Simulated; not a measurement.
Structure optimisation: palladium, bcc

Theory: DFT, r2SCAN, plane waves (500 eV) with PAW, scalar-relativistic. (PAW data from PBE, frozen cores regenerated.)

k-point mesh 10×10×10, Fermi-Dirac smearing 0.05 eV, starting moments 0.50, -0.50 μB. Cell and atoms relax.

Starting structure:

```yaml
crystal:
  lattice:
    - [3.087336306, 0.0, 0.0]
    - [0.0, 3.087336306, 0.0]
    - [0.0, 0.0, 3.087336306]
  atoms:
    - { symbol: Pd, position: [0.0, 0.0, 0.0], spin: 0.5 }
    - { symbol: Pd, position: [0.5, 0.5, 0.5], spin: -0.5 }
hamiltonian:
  xc: r2scan
  pseudopotentials:
    kind: paw
    paw:
      Pd: "pseudopotentials/Pd.paw"
basis:
  ecutwfc: 500
  fft_grid_basis: typed
kpoints:
  mp_grid: { grid: [10, 10, 10], shift: [0, 0, 0] }
magnetization:
  spin_polarized: true
scf:
  occupations: { method: fermi_dirac, width: 0.05 }
relax:
  max_steps: 60
  f_tol: 0.01
  cell: {}
```

The pressure at the start is 4.0 GPa. By how much does the volume change?

From 14.71 to 15.03 Å³ per atom, 2.1 %. The final cell has a = 3.109 Å.

How much energy does the relaxation gain?

3.9 meV per atom.

Path of the relaxation (the plane waves are chosen anew near the end, which can shift the energy a little):

| step | E − E(final) (meV/atom) | V (Å³/atom) | P (GPa) | max force (eV/Å) |
| --- | --- | --- | --- | --- |
| 0 | 3.91 | 14.714 | 4.05 | 0.000 |
| 1 | 2.94 | 15.253 | -2.62 | 0.000 |
| 2 | 0.66 | 15.037 | -0.13 | 0.000 |
| 3 | 0.64 | 15.026 | 0.00 | 0.000 |
| 4 | 0.00 | 15.026 | 0.02 | 0.000 |

Which magnetic state does it end in?

non-magnetic.

The r2SCAN relaxation behind this (2 atoms in its input) took 38 s (wall time) on one thread of Intel Xeon Platinum 8259CL (Skylake/Cascade Lake). Launch command: `dft run input.yaml --threads 1 --pin off --max-ram 3584MiB --backend cpu --events-out ev --progress --plain --runs-dir out`. The host was shared with other jobs. The program was a development build.
